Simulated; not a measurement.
The elements of this relaxed trial crystal are hidden behind letters.

```
lattice vectors (Å)
   3.9365    0.0000    0.0000
   0.0000    3.9365    0.0000
   0.0000    0.0000    3.9365
fractional positions
X 0.5000 0.5000 0.5000
Z 0.0000 0.0000 0.0000
Q 0.5000 0.0000 0.0000
Q 0.0000 0.5000 0.0000
Q 0.0000 0.0000 0.5000
```

Method: DFT PBE, scalar-relativistic, plane waves, PAW. Plane waves to 420 eV, an 8×8×8 mesh through Γ for the 5-atom cell and 0.02 eV Gaussian smearing; no spin polarisation.

- Space group: Pm-3m (No. 221)
- Conventional cell: a = 3.936 Å
- Volume per atom: 12.20 Å³
- Density: 4.99 g/cm³
- Energy over the elements: −3.139 eV/atom
- Gap on the 8×8×8 mesh of the 5-atom cell: 1.84 eV

Energies are uncorrected and count from the elements' standard states at the same level.

Problem. X is an s-block element of period 5, Z is a d-block element of period 4 and Q is a p-block element of period 2. Which elements are they?

Solution. X = Sr, Z = Ti, Q = O, so the formula is SrTiO3, here in the cubic perovskite type. Density times volume gives a mean mass of 4.99 × 12.20/1.6605 = 36.7 u per atom, and this set has 36.7 u. Around Sr lie 12 O at 2.78 Å and 8 Ti at 3.41 Å; around Ti lie 6 O at 1.97 Å and 8 Sr at 3.41 Å; O has 2 Ti at 1.97 Å, 4 Sr at 2.78 Å and 8 O at 2.78 Å. Other sets within the hints have nearly the same mass, so mass alone doesn't settle it; this one was computed.

Kohn–Sham gaps at this level usually fall short of measured ones. Symmetry constrained the relaxation, so the result can be a saddle point.

Wall time of the runs with 5 atoms in the input, where recorded: PBE single point, 4.2 s; PBE cell relaxation (2 runs), 12 to 17 s each. They ran on one thread of Arm Neoverse V1. Launch command: `dft run input.yaml --threads 1 --pin off --max-ram 2560MiB --backend cpu --events-out ev --progress --plain --runs-dir out`. The times give a sense of scale, and aren't a controlled comparison. The hosts were shared, and the program was a development build.
